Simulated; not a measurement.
# InNiSnSe: rattling a relaxed structure

The structure comes from a generated guess, relaxed at this level; another structure or a mixture of phases may lie lower.

Level of theory: DFT PBE, scalar-relativistic, plane waves, PAW. Plane waves to 420 eV, a k mesh through Γ of 8×8×4 on the computed 8-atom cell and Gaussian smearing (0.10 eV); no spin polarisation.

The cell below (8 atoms, space group P4/nmm (No. 129)) is relaxed within its symmetry.

```
CELL_PARAMETERS angstrom
4.26397 0.00000 0.00000
0.00000 4.26397 0.00000
0.00000 0.00000 9.61160
ATOMIC_POSITIONS crystal
In 0.00000 0.50000 0.71780
In 0.50000 0.00000 0.28220
Ni 0.50000 0.50000 0.50000
Ni 0.00000 0.00000 0.50000
Sn 0.00000 0.00000 0.00000
Sn 0.50000 0.50000 0.00000
Se 0.50000 0.00000 0.63619
Se 0.00000 0.50000 0.36381
```

For the test it was strained at random (σ = 1.5 % a component), the atoms were moved at random (σ = 0.05 Å), and all was relaxed again on a coarse 6×6×2 mesh (in the run’s order of axes) with 0.20 eV smearing, with no symmetry imposed.

No Hubbard U is applied to the 3d shell of Ni. Trial moments died out on the coarse mesh, so the last step has no spin; another magnetic start might hold.

Q: Is the structure stable against such a distortion?

A: It doesn't return. The energy falls by 71 meV/atom on that mesh, the volume changes by 2.5 %, and the end has space group P2_1/m (No. 11) at a loose tolerance. Relaxed again on an 8×8×4 mesh with 0.10 eV smearing, the new structure lies 70 meV/atom below the first (mesh in the axes of the run's cell; the cell below is made exact in the group named). Space group P2_1/m (No. 11), monoclinic, a = 4.589 Å, b = 4.052 Å, c = 9.588 Å, β = 91.0°. Around In lie 1 Ni at 2.70 Å, 2 Ni at 2.87 Å and 1 Sn at 3.07 Å; around Ni lie 4 Se at 2.47–2.59 Å, 2 Ni at 2.60 Å, 1 In at 2.70 Å and 2 In at 2.87 Å; Sn is surrounded by 1 In at 3.07 Å, 4 Sn at 3.13–3.14 Å and 1 Se at 3.26 Å; Se is surrounded by 4 Ni at 2.47–2.59 Å, 5 In at 3.14–3.33 Å and 1 Sn at 3.26 Å.

```cif
data_structure
_symmetry_space_group_name_H-M 'P2_1/m'
_symmetry_Int_Tables_number 11
_cell_length_a 4.5889
_cell_length_b 4.0516
_cell_length_c 9.5883
_cell_angle_alpha 90.000
_cell_angle_beta 90.955
_cell_angle_gamma 90.000
_cell_volume 178.25
loop_
_atom_site_label
_atom_site_type_symbol
_atom_site_symmetry_multiplicity
_atom_site_Wyckoff_symbol
_atom_site_fract_x
_atom_site_fract_y
_atom_site_fract_z
_atom_site_occupancy
In1 In 2 e 0.80074 0.25000 0.28414 1
Ni1 Ni 2 e 0.17761 0.25000 0.50400 1
Sn1 Sn 2 e 0.74779 0.25000 0.96466 1
Se1 Se 2 e 0.31460 0.75000 0.37406 1
```

Wall time of the runs with 8 atoms in the input, where recorded: PBE single point, 8.8 s on 4 threads; PBE cell relaxation (4 runs), 5.5 to 12 min each on 1 to 4 threads. They ran on Intel Xeon at 2.5 GHz (Skylake/Cascade Lake). Launch command of the longest: `dft run input.yaml --threads 1 --pin off --max-ram 2560MiB --backend cpu --events-out ev --progress --plain --runs-dir out`. This isn't a like-for-like benchmark. The hosts were shared, so the times are rough. The program was a development build.
